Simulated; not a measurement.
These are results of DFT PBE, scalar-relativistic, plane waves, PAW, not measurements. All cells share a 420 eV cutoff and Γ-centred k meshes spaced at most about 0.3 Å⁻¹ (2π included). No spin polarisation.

Temperature and zero-point effects are left out.

Two forms of Be₃ZnTe₄ were relaxed alike.

A. Space group P-43m (No. 215), cubic, a = 5.796 Å. Be has 4 Te at 2.48 Å; Zn has 4 Te at 2.62 Å; Te has 3 Be at 2.48 Å and 1 Zn at 2.62 Å.

B. Space group I-42m (No. 121), tetragonal, a = 5.797 Å, c = 11.555 Å. Be on a site of symmetry -4 has 4 Te at 2.47 Å; around Be on a site of symmetry -42m lie 4 Te at 2.45 Å; Zn has 4 Te at 2.64 Å; Te is surrounded by 3 Be at 2.45–2.47 Å and 1 Zn at 2.64 Å.

Question: Which arrangement of the elements on these sites is preferred, and by what margin?

Answer: B is lower, by 8 meV/atom. The two share one framework of sites and differ in which element sits where. A has Be and Zn ordered on zinc blende sites, space group P-43m (No. 215), 24.3 Å³/atom and a gap of 1.88 eV on its mesh; B has Be and Zn ordered on zinc blende sites, space group I-42m (No. 121), 24.3 Å³/atom and a gap of 2.02 eV. Counting Te atoms around Be and Zn (those within 1.25 times the shortest such distance or 1.15 times the sum of covalent radii), A and B both have Be 4, Zn 4. Both come from invented guesses.

These runs have no spin–orbit coupling, which can matter for Te. Kohn–Sham gaps at this level usually fall short of measured ones. The missing spin–orbit coupling can work the other way here. Cells relaxed within their symmetry can be saddle points.
